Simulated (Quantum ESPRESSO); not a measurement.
TiCl2, 3 atoms in the cell. The structure is cubic, space group Fm-3m (No. 225). The conventional cell has a = 6.399 Å, b = 6.399 Å, c = 6.399 Å, α = 90.00°, β = 90.00°, γ = 90.00°. Ti (site symmetry m-3m) has 8 Cl at 2.77 Å as nearest neighbours. Cl (site symmetry -43m) is surrounded by 4 Ti at 2.77 Å. The cell comes from a database or a generator and needn't be the stable form of this composition.

```yaml
Program: Quantum ESPRESSO 7.5
Task: single point
Functional: PBE
Potentials_or_basis: GBRV 1.5 PBE
Cutoff: 612 eV
Density_cutoff: 4898 eV
k_mesh: 3 × 3 × 3
Occupations: gaussian, width 0.05 eV
Spin: collinear spin, ferromagnetic start
Starting_moments: "[2.0, 0.0, 0.0] μB"
Hubbard_terms: Ti d U = 6 eV
Hubbard_projectors: atomic
Double: 1
Magnetic_state_asked_for: free
Moments_locked: none
Start_of_the_occupations: atomic
Formal_shell_electrons: 1 d2
Mixing_beta: 0.3
SCF_threshold: 1.2e-07 Ry
Most_SCF_iterations: 100
Mixing_ndim: 12
```

Potentials or basis: GBRV 1.5 PBE.

The run is started by

```bash
$ OMP_NUM_THREADS=1 pw.x -in pw.in > pw.out
```

Hardware: 1 thread of Intel(R) Xeon(R) Platinum 8259CL CPU @ 2.50GHz (Skylake/Cascade Lake) (shared host).

Problem. How long does it take, and how much memory?

Solution. It took 28 s on 1 thread of Intel(R) Xeon(R) Platinum 8259CL CPU @ 2.50GHz (Skylake/Cascade Lake), with other jobs on the host, peak memory 0.23 GiB. Counts: scf iterations 9, k pools 1, bands 23, k points 4, g dense 51109.
